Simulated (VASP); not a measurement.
# ZrB2 (P6/mmm) in VASP: a series of runs

The runs below take ZrB2 through single point, relaxation of cell and atoms, with PBE.

Program: VASP 6.6.1. These are calculated values, not measurements. Logs are shortened: lines on timing, memory, paths and dates and some standing lists are left out, and cuts for length are marked.

## 1. The crystal as given

It takes space group P6/mmm (No. 191, hexagonal). Conventional cell: a = 3.171 Å, b = 3.171 Å, c = 3.546 Å, α = 90.00°, β = 90.00°, γ = 120.00°. Around Zr (site symmetry 6/mmm) lie 12 B at 2.55 Å. B (site symmetry -6m2) has 3 B at 1.83 Å as nearest neighbours.

The cell was built by a generator and needn't be a form met in nature.

## 2. Single point, PBE

INCAR reads:

```
PREC = Accurate
ENCUT = 520
EDIFF = 1E-6
ISMEAR = 0
SIGMA = 0.1
LREAL = False
LASPH = True
NELM = 100
ALGO = Normal
ISIF = 2
LWAVE = False
LCHARG = False
GGA = PE
NBANDS = 16
```

KPOINTS reads:

```
Automatic mesh
0
Gamma
  9 9 4
```

POSCAR reads:

```
ZrB2
1.0
    3.1713017208      0.0000000000      0.0000000000
   -1.5856508604      2.7464278533      0.0000000000
    0.0000000000      0.0000000000      3.5457929409
Zr B
1 2
Direct
    0.0000000000      0.0000000000      0.0000000000
    0.3333333333      0.6666666667      0.4999814127
    0.6666666667      0.3333333333      0.5000185873
```

Potentials or basis: VASP PAW PBE potentials, release 64 (Zr_sv, B).

On the command line:

```bash
> cat potpaw_PBE.64/Zr_sv/POTCAR potpaw_PBE.64/B/POTCAR > POTCAR
> mpirun -np 1 vasp_std > vasp.out
```

OUTCAR:

```text
PREC = Accurate
   ENCUT = 520
   EDIFF = 1E-6
   ISMEAR = 0
   LREAL = False
   LASPH = True
   NELM = 100
   ISIF = 2
   GGA = PE

 ion  position               nearest neighbor table
   1  0.000  0.000  0.000-   2 2.55   3 2.55   3 2.55   2 2.55   3 2.55   2 2.55   3 2.55   2 2.55
                             3 2.55   2 2.55   3 2.55   2 2.55
   2  0.333  0.667  0.500-   3 1.83   3 1.83   3 1.83   1 2.55   1 2.55   1 2.55   1 2.55   1 2.55
                             1 2.55
   3  0.667  0.333  0.500-   2 1.83   2 1.83   2 1.83   1 2.55   1 2.55   1 2.55   1 2.55   1 2.55
                             1 2.55

  LATTYP: Found a hexagonal cell.
 ALAT       =     3.1713017208
 C/A-ratio  =     1.1180875404

  Lattice vectors:

 A1 = (   3.1713017208,   0.0000000000,   0.0000000000)
 A2 = (  -1.5856508604,   2.7464278533,   0.0000000000)
 A3 = (   0.0000000000,   0.0000000000,   3.5457929409)

Analysis of symmetry for initial positions (statically):
=====================================================================
 Subroutine PRICEL returns:
 Original cell was already a primitive cell.

 Routine SETGRP: Setting up the symmetry group for a
 hexagonal supercell.

 Subroutine GETGRP returns: Found 12 space group operations
 (whereof 12 operations were pure point group operations)
 out of a pool of 24 trial point group operations.

The static configuration has the point symmetry D_3d.

Analysis of symmetry for dynamics (positions and initial velocities):
=====================================================================
 Subroutine PRICEL returns:
 Original cell was already a primitive cell.

 Routine SETGRP: Setting up the symmetry group for a
 hexagonal supercell.

 Subroutine GETGRP returns: Found 12 space group operations
 (whereof 12 operations were pure point group operations)
 out of a pool of 24 trial point group operations.

The dynamic configuration has the point symmetry D_3d.

 Subroutine INISYM returns: Found 12 space group operations
 (whereof 12 operations are pure point group operations),
 and found     1 'primitive' translations

----------------------------------------------------------------------------------------

                                     Primitive cell

  volume of cell :      30.8830

  direct lattice vectors                    reciprocal lattice vectors
     3.171301721  0.000000000  0.000000000     0.315327928  0.182054664  0.000000000
    -1.585650860  2.746427853  0.000000000     0.000000000  0.364109328  0.000000000
     0.000000000  0.000000000  3.545792941     0.000000000  0.000000000  0.282024364

  length of vectors
     3.171301721  3.171301721  3.545792941     0.364109328  0.364109328  0.282024364

  position of ions in fractional coordinates (direct lattice)
     0.000000000  0.000000000  0.000000000
     0.333333333  0.666666667  0.499981413
     0.666666667  0.333333333  0.500018587

  ion indices of the primitive-cell ions
   primitive index   ion index
                 1           1
                 2           2
                 3           3

----------------------------------------------------------------------------------------

 KPOINTS: Automatic mesh

Automatic generation of k-mesh.
 Grid dimensions read from file:
 generate k-points for:    9    9    4

 Generating k-lattice:

  Cartesian coordinates                     Fractional coordinates (reciprocal lattice)
     0.035036436  0.020228296  0.000000000     0.111111111 -0.000000000  0.000000000
     0.000000000  0.040456592  0.000000000     0.000000000  0.111111111  0.000000000
     0.000000000  0.000000000  0.070506091     0.000000000  0.000000000  0.250000000

  Length of vectors
     0.040456592  0.040456592  0.070506091

  Shift w.r.t. Gamma in fractional coordinates (k-lattice)
     0.000000000  0.000000000  0.000000000

 Subroutine IBZKPT returns following result:
 ===========================================

 Found     43 irreducible k-points:

 Following reciprocal coordinates:
            Coordinates               Weight
  0.000000  0.000000  0.000000      1.000000
  0.111111  0.000000  0.000000      6.000000
  0.222222  0.000000  0.000000      6.000000
  0.333333  0.000000  0.000000      6.000000
  0.444444  0.000000  0.000000      6.000000
  0.111111  0.111111  0.000000      6.000000
[... 16 lines left out ...]
  0.222222  0.111111  0.250000     12.000000
 -0.111111  0.333333  0.250000     12.000000
 [... further k-points ...]
   k-points           NKPTS =     43   k-points in BZ     NKDIM =     43   number of bands    NBANDS=     16
   number of dos      NEDOS =    301   number of ions     NIONS =      3
   total plane-waves  NPLWV =  16128
   dimension x,y,z NGX =    24 NGY =   24 NGZ =   28
   dimension x,y,z NGXF=    48 NGYF=   48 NGZF=   56
   ions per type =               1   2
   NGX,Y,Z   is equivalent  to a cutoff of  12.58, 12.58, 13.13 a.u.
   NGXF,Y,Z  is equivalent  to a cutoff of  25.16, 25.16, 26.26 a.u.
 SYSTEM =  unknown system
   PREC   = accura    normal or accurate (medium, high low for compatibility)
   ISTART =      0    job   : 0-new  1-cont  2-samecut
   ICHARG =      2    charge: 1-file 2-atom 10-const
   ISPIN  =      1    spin polarized calculation?
   LNONCOLLINEAR =      F non collinear calculations
   LSORBIT =      F    spin-orbit coupling
   LASPH  =      T    aspherical Exc in radial PAW
   ENCUT  =  520.0 eV  38.22 Ry    6.18 a.u.   5.90  5.90  6.59*2*pi/ulx,y,z
   NELM   =    100;   NELMIN=  2; NELMDL= -5     # of ELM steps
   EDIFF  = 0.1E-05   stopping-criterion for ELM
[... 8 lines left out ...]
   TEBEG  =    0.0;   TEEND  =   0.0 temperature during run
   PSTRESS=    0.0 pullay stress
   NELECT =      18.0000    total number of electrons
   NUPDOWN=      -1.0000    fix difference up-down
   EMIN   =  10.00;   EMAX   =-10.00  energy-range for DOS
   EFERMI =   0.00;   METHOD = LEGACY
   ISMEAR =     0;   SIGMA  =   0.10  broadening in eV -4-tet -1-fermi 0-gaus
   EFERMI_NEDOS =   21; number of points for ismear=-14 and -15
   IALGO  =     38    algorithm
   IMIX   =      4    mixing-type and parameters
     AMIX     =   0.40;   BMIX     =  1.00
     AMIX_MAG =   1.60;   BMIX_MAG =  1.00
  volume/ion in A,a.u.               =      10.29        69.47
  Fermi-wavevector in a.u.,A,eV,Ry     =   1.367496  2.584192 25.443498  1.870044
  Thomas-Fermi vector in A             =   2.493543
   LORBIT       =      0    0 simple, 1 ext, 2 COOP (PROOUT), +10 PAW based schemes
   GGA     = PE    functional components
   LHFCALC =     F    Hartree Fock is set to
   AEXX    =    0.0000 exact exchange contribution
   IVDW    =     0    specifies the selected vdW correction
   LEPSILON=     F    determine dielectric tensor
   LRPA    =     F    only Hartree local field effects (RPA)
 non-spin polarized calculation
 Gauss-broadening in eV      SIGMA  =   0.10
  energy-cutoff  :      520.00
  volume of cell :       30.88
 maximum number of plane-waves:       852
   NGX = 11   NGY = 11   NGZ = 13

 number of electron      18.0000000 magnetization

 Free energy of the ion-electron system (eV)
  ---------------------------------------------------
  ext. energy  EPLUGINS =         0.00000000
  ---------------------------------------------------
  free energy    TOTEN  =       -24.93194700 eV

  energy without entropy =      -24.92615842  energy(sigma->0) =      -24.92905271

 E-fermi :  10.3925     XC(G=0): -12.4217

 val. band max:       10.3661952319   @ k =   0.2222   0.2222   0.0000
 cond. band min:      10.4225735553   @ k =   0.2222   0.2222   0.0000
 fundamental gap:      0.0563783233
 Fermi energy:        10.3925137641

 k-point     1 :       0.0000    0.0000    0.0000
  band No.  band energies     occupation
      1     -38.1690      2.00000
      2     -16.3482      2.00000
      3     -15.8065      2.00000
      4     -15.8065      2.00000
      5      -2.2336      2.00000
      6       7.8767      2.00000
[... 8 lines left out ...]
     15      15.6333      0.00000
     16      15.6333      0.00000

 k-point     2 :       0.1111    0.0000    0.0000
  band No.  band energies     occupation
      1     -38.1557      2.00000
      2     -16.3283      2.00000
      3     -15.9230      2.00000
      4     -15.8318      2.00000
      5      -1.9892      2.00000
      6       7.1854      2.00000
[... 8 lines left out ...]
     15      16.3703      0.00000
     16      16.9960      0.00000

 k-point     3 :       0.2222    0.0000    0.0000
  band No.  band energies     occupation
      1     -38.1217      2.00000
      2     -16.2774      2.00000
      3     -16.2079      2.00000
      4     -15.8952      2.00000
      5      -1.3015      2.00000
      6       5.7253      2.00000
[... 8 lines left out ...]
     15      17.3359      0.00000
     16      18.5895      0.00000

 k-point     4 :       0.3333    0.0000    0.0000
  band No.  band energies     occupation
      1     -38.0826      2.00000
      2     -16.5165      2.00000
      3     -16.2190      2.00000
      4     -15.9663      2.00000
      5      -0.2687      2.00000
      6       4.1091      2.00000
[... 8 lines left out ...]
     15      18.6925      0.00000
     16      20.3789      0.00000

 k-point     5 :       0.4444    0.0000    0.0000
  band No.  band energies     occupation
      1     -38.0570      2.00000
      2     -16.7101      2.00000
      3     -16.1804      2.00000
      4     -16.0120      2.00000
      5       1.0047      2.00000
      6       2.5410      2.00000
[... 8 lines left out ...]
     15      18.6973      0.00000
     16      20.1446      0.00000

 k-point     6 :       0.1111    0.1111    0.0000
  band No.  band energies     occupation
      1     -38.1320      2.00000
      2     -16.2929      2.00000
      3     -16.1128      2.00000
      4     -15.8870      2.00000
      5      -1.5229      2.00000
      6       6.2461      2.00000
[... 8 lines left out ...]
     15      17.0696      0.00000
     16      17.5697      0.00000

 k-point     7 :       0.2222    0.1111    0.0000
  band No.  band energies     occupation
      1     -38.0954      2.00000
      2     -16.3846      2.00000
      3     -16.2382      2.00000
      4     -15.9789      2.00000
      5      -0.6605      2.00000
      6       4.9090      2.00000
[... 8 lines left out ...]
     15      17.5047      0.00000
     16      19.3348      0.00000

 k-point     8 :       0.3333    0.1111    0.0000
  band No.  band energies     occupation
      1     -38.0630      2.00000
      2     -16.6133      2.00000
      3     -16.1895      2.00000
      4     -16.0596      2.00000
      5       0.5029      2.00000
      6       3.4086      2.00000
[... 8 lines left out ...]
     15      19.2078      0.00000
     16      19.7912      0.00000

 k-point     9 :       0.4444    0.1111    0.0000
  band No.  band energies     occupation
      1     -38.0501      2.00000
      2     -16.7015      2.00000
      3     -16.1702      2.00000
      4     -16.0912      2.00000
      5       1.7401      2.00000
      6       2.0489      2.00000
[... 8 lines left out ...]
     15      18.6209      0.00000
     16      20.2100      0.00000
[... 172 lines left out ...]
 k-point    19 :       0.0000    0.3333    0.2500
  band No.  band energies     occupation
      1     -38.0740      2.00000
      2     -16.4913      2.00000
      3     -16.3699      2.00000
      4     -15.9496      2.00000
      5       0.0578      2.00000
      6       3.9648      2.00000
[... 8 lines left out ...]
     15      18.6792      0.00000
     16      21.3109      0.00000

 k-point    20 :       0.4444    0.0000    0.2500
  band No.  band energies     occupation
      1     -38.0485      2.00000
      2     -16.6801      2.00000
      3     -16.3249      2.00000
      4     -15.9941      2.00000
      5       0.9336      2.00000
      6       2.6347      2.00000
[... 8 lines left out ...]
     15      18.3445      0.00000
     16      21.5172      0.00000

 k-point    21 :       0.0000    0.4444    0.2500
  band No.  band energies     occupation
      1     -38.0485      2.00000
      2     -16.6801      2.00000
      3     -16.3249      2.00000
      4     -15.9941      2.00000
      5       0.9336      2.00000
      6       2.6348      2.00000
[... 8 lines left out ...]
     15      18.3449      0.00000
     16      21.5171      0.00000

 k-point    22 :       0.1111    0.1111    0.2500
  band No.  band energies     occupation
      1     -38.1230      2.00000
      2     -16.4615      2.00000
      3     -16.0929      2.00000
      4     -15.8726      2.00000
      5      -0.8648      2.00000
      6       5.7025      2.00000
[... 8 lines left out ...]
     15      17.8336      0.00000
     16      17.8990      0.00000

 k-point    23 :       0.2222    0.1111    0.2500
  band No.  band energies     occupation
      1     -38.0867      2.00000
      2     -16.4013      2.00000
      3     -16.3536      2.00000
      4     -15.9622      2.00000
      5      -0.2283      2.00000
      6       4.8282      2.00000
[... 8 lines left out ...]
     15      18.3389      0.00000
     16      19.6520      0.00000

 k-point    24 :      -0.1111    0.3333    0.2500
  band No.  band energies     occupation
      1     -38.0867      2.00000
      2     -16.4013      2.00000
      3     -16.3536      2.00000
      4     -15.9622      2.00000
      5      -0.2283      2.00000
      6       4.8283      2.00000
[... 8 lines left out ...]
     15      18.3392      0.00000
     16      19.6519      0.00000

 [... further k-points ...]

------------------------ aborting loop because EDIFF is reached ----------------------------------------

  FORCE on cell =-STRESS in cart. coord.  units (eV):
  Direction    XX          YY          ZZ          XY          YZ          ZX
  --------------------------------------------------------------------------------------
  -------------------------------------------------------------------------------------
  Total        0.0317745      0.0317745      0.0330927      0.0000000      0.0000000      0.0000000
  in kB        1.6484308      1.6484308      1.7168131      0.0000000      0.0000000      0.0000000
  external PRESSURE =       1.6712249 kB  Pullay stress =       0.0000000 kB

 VOLUME and BASIS-vectors are now :
 -----------------------------------------------------------------------------
  energy-cutoff  :      520.00
  volume of cell :       30.88
      direct lattice vectors                 reciprocal lattice vectors
     3.171301721  0.000000000  0.000000000     0.315327928  0.182054664  0.000000000
    -1.585650860  2.746427853  0.000000000     0.000000000  0.364109328  0.000000000
     0.000000000  0.000000000  3.545792941     0.000000000  0.000000000  0.282024364

 POSITION                                       TOTAL-FORCE (eV/Angst)
 -----------------------------------------------------------------------------------
      0.00000      0.00000      0.00000         0.000000      0.000000      0.000000
     -0.00000      1.83095      1.77283        -0.000000     -0.000000      0.000443
      1.58565      0.91548      1.77296         0.000000      0.000000     -0.000443
 -----------------------------------------------------------------------------------
    total drift:                               -0.000000      0.000000      0.000000

  FREE ENERGIE OF THE ION-ELECTRON SYSTEM (eV)
  ---------------------------------------------------
  free  energy   TOTEN  =       -24.9319470050 eV

  energy  without entropy=      -24.9261584169  energy(sigma->0) =      -24.92905271
```

It took 17 s on 1 thread of Intel Xeon Platinum 8375C at 2.90GHz (Ice Lake), shared host; peak memory 0.15 GiB.

Results:

```
Free energy            : -24.9319 eV
Pressure               : 0.2 GPa
Band gap on the k mesh : none (metal or under the smearing width)
```

Caveat: the k mesh is coarse (spacing up to 0.44 Å⁻¹), so the values aren't converged.

## 3. Relaxation of cell and atoms, PBE

INCAR reads:

```
PREC = Accurate ; ENCUT = 600
EDIFF = 1E-7 ; ISMEAR = 0
SIGMA = 0.1 ; LREAL = False
LASPH = True ; NELM = 100
ALGO = Normal ; ISIF = 3
LWAVE = False ; LCHARG = False
GGA = PE ; IBRION = 2
NSW = 90 ; EDIFFG = -0.04
```

KPOINTS reads:

```
regular mesh
0
Gamma
  9 9 4
```

POSCAR reads:

```
ZrB2
1.0
    2.8065678927      0.0000000000      0.0000000000
   -1.4032839463      2.4305590925      0.0000000000
    0.0000000000      0.0000000000      4.5358748204
Zr B
1 2
Direct
    0.0000000000      0.0000000000      0.0000000000
    0.3333333333      0.6666666667      0.2492000000
    0.6666666667      0.3333333333      0.7508000000
```

Potentials or basis: VASP PAW PBE potentials, release 64 (Zr_sv, B).

On the command line:

```bash
> cat potpaw_PBE.64/Zr_sv/POTCAR potpaw_PBE.64/B/POTCAR > POTCAR
> mpirun -np 1 vasp_std > vasp.out
```

It took 5.3 min on 1 thread of Intel Xeon Platinum 8375C at 2.90GHz (Ice Lake), shared host; peak memory 0.18 GiB.

The run converged. Its results:

```yaml
Free_energy: -24.9311 eV
Relaxed_volume: 10.29 Å³/atom
Relaxed_cell: a = 3.169 Å, b = 3.169 Å, c = 3.550 Å, α = 90.00°, β = 90.00°, γ = 120.00°
Space_group_after_relaxing_to_0.05_Å: P6/mmm (No. 191)
Energy_gained_by_relaxing: 4459.0 meV/atom
Ionic_steps: 27
Pressure_after_relaxing: 0.3 GPa
Largest_force_after_relaxing: 0.028 eV/Å
Band_gap_on_the_k_mesh: none (metal or under the smearing width)
```

Forces on the atoms (eV/Å):
```
Zr   0.000  0.000  0.000
B    0.000  0.000 -0.028
B    0.000  0.000  0.028
```

Stress tensor (GPa, compression positive):
```
 0.42  0.00  0.00
 0.00  0.42  0.00
 0.00  0.00 -0.06
```

The path:
```csv
step,energy change (eV),largest force (eV/Å),pressure (GPa),volume (Å³)
1,0.0000,7.5105,115.17,30.94
2,-2.6781,0.4533,-23.73,76.79
3,-5.9627,0.9879,-10.72,49.70
4,-5.9862,1.1392,-8.52,48.63
5,-5.9910,1.2573,-6.74,47.86
6,-7.2598,2.7624,-10.19,45.23
7,-9.4964,4.0950,-12.93,39.37
8,8.1355,1.2055,319.75,22.25
9,-7.5670,4.2933,5.91,38.61
10,-6.9936,3.6835,26.83,31.28
11,-7.8043,4.0450,10.92,35.14
12,-7.7590,3.8954,13.29,34.24
13,-8.1396,3.3685,4.98,34.54
14,-8.2298,2.9391,1.06,34.70
15,-9.0380,2.6717,-5.73,34.96
16,-10.8357,0.8250,-21.00,35.57
17,-10.5369,4.3580,-8.26,36.02
18,-11.5188,1.2003,-23.14,35.87
19,-12.4549,2.5141,-6.29,32.54
20,-12.4929,2.8454,-1.33,31.89
21,-12.8616,2.1982,-2.95,31.75
22,-13.3535,0.4510,-3.10,31.34
23,-13.3707,0.1155,-2.30,31.24
24,-13.3709,0.0782,-2.16,31.23
25,-13.3755,0.0452,0.97,30.80
26,-13.3755,0.0464,0.85,30.81
27,-13.3769,0.0276,0.26,30.88
```

Final structure:
```xyz
3
Lattice="3.1692 0.0000 0.0000 -1.5846 2.7446 0.0000 0.0000 0.0000 3.5500" Properties=species:S:1:pos:R:3 pbc="T T T"
Zr    0.0000    0.0000    0.0000
B     0.0000    1.8297    1.7790
B     1.5846    0.9149    1.7709
```

Levels at points of the mesh, in eV from the Fermi level:
| k point | band 7 | band 8 | band 9 | band 10 | band 11 | band 12 |
| --- | --- | --- | --- | --- | --- | --- |
| (0.00, 0.00, 0.00) | -2.50 | -2.50 | -2.31 | 3.47 | 3.47 | 4.20 |
| (0.00, 0.00, 0.50) | -0.86 | -0.86 | 0.46 | 0.46 | 0.86 | 0.86 |
